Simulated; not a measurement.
GeSe as a GeS-type puckered monolayer, relaxed with r2SCAN, was run in a plane-wave code under altered settings. All numbers are computed, without spin polarisation but where a row says otherwise.

```
CELL_PARAMETERS angstrom
4.72700 0.00000 0.00000
0.00000 3.76668 0.00000
0.00000 0.00000 28.58980
ATOMIC_POSITIONS crystal
Ge 0.11735 0.00000 0.37784
Se 0.48265 0.50000 0.37239
Ge 0.61735 0.50000 0.28673
Se 0.98265 0.00000 0.29218
```
Periodic in the plane only; c spans the vacuum.

The base run's other keys:
```yaml
crystal:
  periodic: [true, true, false]
kpoints:
  mp_grid: { grid: [4, 6, 1] }
hamiltonian:
  xc: r2scan
scf:
  occupations: { method: fixed }
  n_extra_bands: 5
```

It takes 7 iterations with 12885 plane waves at 500 eV and 12 k points, and leaves a mean stress of 0.00 N/m. The gap over this mesh is 1.942 eV. It ran on 4 threads of Arm Neoverse N1, on a shared host.

Outcomes, with energy and stress as changes against the base:

| setting | outcome | ΔF (meV/atom) | Δ mean stress (N/m) | gap on the mesh (eV) | iterations | wall time |
| --- | --- | --- | --- | --- | --- | --- |
| scf.mixing.preconditioner: none | converged | 0.0 | 0.00 | 1.942 | 7 | 25 s |
| scf.mixing.ndim: 2 | converged | 0.0 | 0.00 | 1.942 | 9 | 30 s |
| accuracy: high | converged | 0.0 | 0.00 | 1.942 | 10 | 52 s |
| kpoints.mp_grid.grid: [4, 4, 1] | converged | +1.5 | +0.03 | 1.980 | 7 | 21 s |
| basis.ecutwfc: 200 | converged, warned | +6075 | -0.38 | 2.010 | 8 | 8.4 s |
| hamiltonian.xc: pbesol (cutoff then 420 eV) | converged | – | -0.70 | 1.563 | 7 | 8.4 s |
| scf.occupations: cold 0.001 | converged | 0.0 | 0.00 | 1.942 | 7 | 26 s |
| scf.eigensolver.kind: dense | refused | – | – | – | – | 0.41 s |
| scf.convergence.dr2_threshold: 1e-12 | converged | 0.0 | 0.00 | 1.942 | 11 | 36 s |
| scf.convergence.dr2_threshold: 0.0001 | converged, warned | 0.0 | 0.0 | 1.942 | 6 | 28 s |
| scf.occupations: fermi_dirac 0.2 | converged | -0.3 | 0.00 | 1.942 | 7 | 26 s |

A dash marks a value that wasn't obtained or can't be compared. Stress is positive in compression. The base took 25 s.

- kpoints.mp_grid.grid: [4, 4, 1]. The free energy moves by +1.5 meV an atom, the mean stress by +0.03 N/m (single components by up to 0.3) and the gap on the mesh by +0.038 eV (to 1.980). The mesh is too coarse.
- basis.ecutwfc: 200. 3275 plane waves in place of 12885. The free energy moves by +6075 meV an atom, the mean stress by -0.38 N/m and the gap on the mesh by +0.068 eV (to 2.010). The basis is too small: these are errors of the cutoff. Warned: cutoff below recommended, slab electrons at coulomb cutoff.
- hamiltonian.xc: pbesol. The cutoff follows the functional, from 500 to 420 eV. The mean stress moves by -0.70 N/m and the gap on the mesh by -0.379 eV (to 1.563). It's another functional on the same cell, so totals aren't comparable.
- scf.eigensolver.kind: dense. The program doesn't start. Error: memory limit exceeded: the `scf loop` phase needs 82.69 GiB against the run's memory maximum of 4.50 GiB; largest carriers: dense eigenproblem work in flight 51.40 GiB, dense eigenproblem matrices 29.91 GiB, unmodelled-tail allowance 0.36 GiB, ion tables 0.33 GiB, projector tables 0.28 GiB […]
- scf.convergence.dr2_threshold: 0.0001. It converges in 6 iterations against the base's 7. Even so loose a threshold leaves the results unchanged here, which can't be counted on. Warned: force scf threshold loose, stress scf threshold loose.

Within 1 meV an atom, 0.1 N/m and 0.005 eV of the base stay: scf.mixing.preconditioner: none; scf.mixing.ndim: 2; accuracy: high; scf.occupations: cold 0.001; scf.convergence.dr2_threshold: 1e-12; scf.convergence.dr2_threshold: 0.0001; scf.occupations: fermi_dirac 0.2.

Spin-orbit coupling is left out.
